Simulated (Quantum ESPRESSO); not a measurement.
A run of Quantum ESPRESSO 7.5 is set up as follows.

run.py

```python
import numpy as np
from ase.calculators.espresso import Espresso, EspressoProfile
from ase.io import read

atoms = read('POSCAR')

input_data = {
    'control': {'calculation': 'scf', 'prefix': 'pwscf', 'outdir': './tmp', 'tprnfor': True, 'tstress': True, 'disk_io': 'nowf'},
    'system': {'ecutwfc': 55.0, 'ecutrho': 440.0, 'nbnd': 18, 'occupations': 'smearing', 'smearing': 'fd', 'degauss': 0.00367493},
    'electrons': {'conv_thr': 4e-10, 'electron_maxstep': 120, 'mixing_beta': 0.5},
}
pseudopotentials = {'Pt': 'pt_pbe_v1.4.uspp.F.UPF', 'Te': 'Te_pbe_v1.uspp.F.UPF'}
profile = EspressoProfile(command='pw.x', pseudo_dir='pseudo')
dft = Espresso(profile=profile, input_data=input_data, pseudopotentials=pseudopotentials, kpts=(8, 8, 7), koffset=(0, 0, 0))
atoms.calc = dft

print(f'energy {atoms.get_potential_energy():.8f} eV')
print('forces (eV/A)')
print(np.round(atoms.get_forces(), 6))
print('stress (eV/A^3, Voigt)')
print(np.round(atoms.get_stress(), 8))
print(f'Fermi level {dft.get_fermi_level():.4f} eV')
```

File POSCAR:

```
TePt
1.0
    3.9548758500      0.0000000000      0.0000000000
   -1.9774379300      3.4250229600      0.0000000000
    0.0000000000      0.0000000000      3.8597628900
Pt Te
1 1
Direct
    0.0000000000      0.0000000000      0.0000000000
    0.6666666667      0.3333333333      0.5000000000
```

Potentials or basis: SSSP 1.3 efficiency PBE.

Launch:

```sh
$ OMP_NUM_THREADS=1 python run.py
```

(1) Estimate the pressure.

(2) Estimate the band gap on the k mesh.

Results:

(1) -11.3 GPa.

(2) none (metal or under the smearing width).

The PBE single point behind this (2 atoms in its input) took 29 s (wall time) on one thread of Arm Neoverse V2. The host was shared with other jobs, which can slow a run.
